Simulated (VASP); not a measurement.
The system is GePd.

```
CELL_PARAMETERS angstrom
3.17167 0.00000 0.00000
0.00000 3.17167 0.00000
0.00000 0.00000 3.17167
ATOMIC_POSITIONS crystal
Ge 0.00000 0.00000 0.00000
Pd 0.50000 0.50000 0.50000
```

The cell was built by a generator and needn't be a form met in nature.

| Quantity | Value |
| --- | --- |
| Program | VASP 6.6.1 |
| Task | relaxation of cell and atoms |
| Functional | r2SCAN |
| Dispersion | D3(BJ) |
| Potentials or basis | VASP PAW PBE potentials, release 64 (Ge_d, Pd) |
| Cutoff | 600 eV |
| k mesh | 8 × 8 × 8 |
| Occupations | gaussian, width 0.05 eV |
| Spin | no spin polarisation |

At the start: pressure -5.8 GPa; volume 15.95 Å³/atom.

Question: How do energy, volume and symmetry change on relaxing?

Answer: Over 3 steps the energy falls by 13.3 meV/atom and the volume is 15.27 Å³/atom (-4.3 %); space group Pm-3m (No. 221, to 0.05 Å).

The path:
| step | energy change (eV) | largest force (eV/Å) | pressure (GPa) | volume (Å³) |
| --- | --- | --- | --- | --- |
| 1 | 0.0000 | 0.0000 | -5.76 | 31.91 |
| 2 | -0.0020 | 0.0000 | 6.70 | 29.33 |
| 3 | -0.0266 | 0.0000 | 0.03 | 30.54 |

Final structure:
```
Ge Pd
1.0
     3.12576    0.00000    0.00000
     0.00000    3.12576    0.00000
     0.00000    0.00000    3.12576
Ge Pd
1 1
Cartesian
  0.0000 0.0000 0.0000
  1.5629 1.5629 1.5629
```

Caveat: the PAW data sets were made with another functional, which shifts forces and pressure a little; pairwise dispersion overbinds metals, which lowers pressure and volume.

Time and hardware: the r2SCAN+D3(BJ) cell relaxation behind this (2 atoms in its input) took 3.6 min (wall time) on one MPI rank of Intel Xeon Platinum 8488C (Sapphire Rapids). The command was `mpirun -np 1 vasp_std > vasp.out`. The host was shared, so the time is rough.
